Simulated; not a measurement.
Method: DFT PBE, scalar-relativistic, plane waves, PAW. Settings: cutoff 420 eV, Γ-centred meshes spaced at most about 0.3 Å⁻¹, and about 0.25 Å⁻¹ or finer for metals (2π included), Gaussian smearing. No spin polarisation in the final relaxations.

Temperature and zero-point effects are left out.

Two relaxed structures of Hf₃TiN₄:

A.

```xyz
8
Lattice="4.4905 0.0000 0.0000 0.0000 4.4905 0.0000 0.0000 0.0000 4.4905" Properties=species:S:1:pos:R:3 pbc="T T T"
Hf    2.2452    0.0000    2.2452
Hf    0.0000    2.2452    2.2452
Hf    2.2452    2.2452    0.0000
Ti    0.0000    0.0000    0.0000
N     2.2452    2.2452    2.2452
N     0.0000    2.2452    0.0000
N     2.2452    0.0000    0.0000
N     0.0000    0.0000    2.2452
```

B.

```xyz
8
Lattice="3.1762 0.0000 0.0000 0.0000 3.1762 0.0000 0.0000 0.0000 8.9784" Properties=species:S:1:pos:R:3 pbc="T T T"
Hf    0.0000    0.0000    6.8223
Hf    0.0000    0.0000    2.1561
Hf    1.5881    1.5881    4.4892
Ti    1.5881    1.5881    0.0000
N     0.0000    0.0000    0.0000
N     1.5881    1.5881    2.2102
N     0.0000    0.0000    4.4892
N     1.5881    1.5881    6.7682
```

**Question.** Which placement of the atoms is lower in energy, and by how much?

**Answer.** They are level within the accuracy (3 meV/atom apart, with B the lower in these runs). The two share one framework of sites and differ in which element sits where. A has Hf and Ti ordered on rock salt sites, space group Pm-3m (No. 221), 11.3 Å³/atom and no gap on its mesh; B has Hf and Ti ordered on rock salt sites, space group P4/mmm (No. 123), 11.3 Å³/atom and no gap. Counting N atoms around Hf and Ti (those within 1.25 times the shortest such distance or 1.15 times the sum of covalent radii, 1.27 where that leaves under three), A and B both have Hf 6, Ti 6. Both come from invented guesses.

For metals, differences of a few meV/atom aren't resolved. These runs have no spin–orbit coupling, which can matter for Hf. Cells relaxed within their symmetry can be saddle points.

Run times: of two of the runs behind this (PBE cell relaxation; inputs of 8 atoms), the shorter took 74 s of wall time and the longer 5.7 min, on one thread of Intel Xeon at 2.5 GHz (Skylake/Cascade Lake). Launch command: `dft run input.yaml --threads 1 --pin off --max-ram 2560MiB --backend cpu --events-out ev --progress --plain --runs-dir out`. The hosts were shared, so the times are rough. The program was a development build.
